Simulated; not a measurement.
Results at the PBE0-D4/def2-TZVP geometry: HOMO–LUMO gap (B3LYP/def2-TZVPP) 5.81 eV; zero-point energy (PBE0-D4/def2-TZVP) 230.2 kJ/mol; HOMO energy (PBE0/def2-TZVPP) -8.19 eV.

Task: Which molecule gave them?
A. `c1ccncc1`
B. `N#Cc1ccncc1`
C. `N#Cc1ccccn1`
D. `C=C=O`

Result: C. The others give `N#Cc1ccncc1`: 5.49, 230.5, -8.14; `C=C=O`: 5.70, 83.3, -7.12; `c1ccncc1`: 6.14, 234.0, -7.41.

B3LYP here is the variant with VWN-RPA as its local correlation; programs differ in this.

Wall times of runs on species here: PBE0-D4/def2-TZVP vibrational analysis (4 runs), 21 s to 4.3 min each. They ran on 2 to 4 threads of AMD EPYC 7R13 or Arm Neoverse N1 (where recorded), plus one NVIDIA H100 GPU for 2 of the runs. Some shared hosts and GPUs; development build.
